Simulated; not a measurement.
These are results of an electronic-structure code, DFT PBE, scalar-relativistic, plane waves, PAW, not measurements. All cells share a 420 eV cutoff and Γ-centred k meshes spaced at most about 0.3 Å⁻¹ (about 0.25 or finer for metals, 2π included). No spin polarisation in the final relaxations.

All energies are static (0 K, no zero-point motion).

Two forms of HfS2 were relaxed alike.

A. Space group P4/mmm (No. 123), tetragonal, a = 4.860 Å, c = 3.833 Å. Around Hf lie 4 S at 2.43 Å; around S lie 2 Hf at 2.43 Å.

B. Space group P6mm (No. 183), hexagonal, a = 4.544 Å, c = 3.533 Å. Hf has 6 S at 2.65 Å; S has 3 S at 2.62 Å and 3 Hf at 2.65 Å.

**Question.** Which is lower in energy, and by how much?

**Answer.** A is lower, by 102 meV/atom. A has space group P4/mmm (No. 123), 30.2 Å³/atom and no gap on its mesh; B has space group P6mm (No. 183), 21.1 Å³/atom and no gap. Counting S atoms around Hf (those within 1.25 times the shortest such distance or 1.15 times the sum of covalent radii, 1.27 where that leaves under three), A has Hf 4 and B has Hf 6. The lower one is the more open, so pressure narrows the difference. Both come from invented guesses. A third cell relaxed alike, in Fm-3m, lies 0.70 eV/atom below the lower of the two.

Spin–orbit coupling, which can matter for Hf, is left out. Cells relaxed within their symmetry can be saddle points.

The preference for A is an ordering between two unfavourable arrangements, since the Fm-3m cell lies 0.70 eV/atom below it, a far larger step than the 102 meV/atom separating A from B. B's penalty probably comes largely from its sulfur contacts: 2.62 Å is much too long for a normal S–S single bond, yet short for sulfide ions, so filled S 3p shells repel without gaining a real disulfide bond. A avoids this crowding and has shorter Hf–S contacts, as expected for fewer neighbours, but leaves Hf(IV) poorly surrounded for a large, highly charged cation.

The missing gaps disagree with the known semiconducting character of layered HfS2, where octahedral Hf(IV) has an empty d shell above a filled S 3p band. The likely cause is the choice of structures rather than the functional: unfavourable coordination and, in B, S–S overlap can broaden the bands until they meet. The metallic result therefore says nothing against a gap in the ordinary compound, whose layered structure is not among the two described.

Time and hardware: 3 of the runs behind this (PBE cell relaxation; inputs of 3 atoms) took 1.8 to 15 min of wall time each, on one thread of Intel Xeon at 2.5 GHz (Skylake/Cascade Lake). Launch command: `dft run input.yaml --threads 1 --pin off --max-ram 2560MiB --backend cpu --events-out ev --progress --plain --runs-dir out`. The hosts were shared, so the times are rough. The program was a development build.
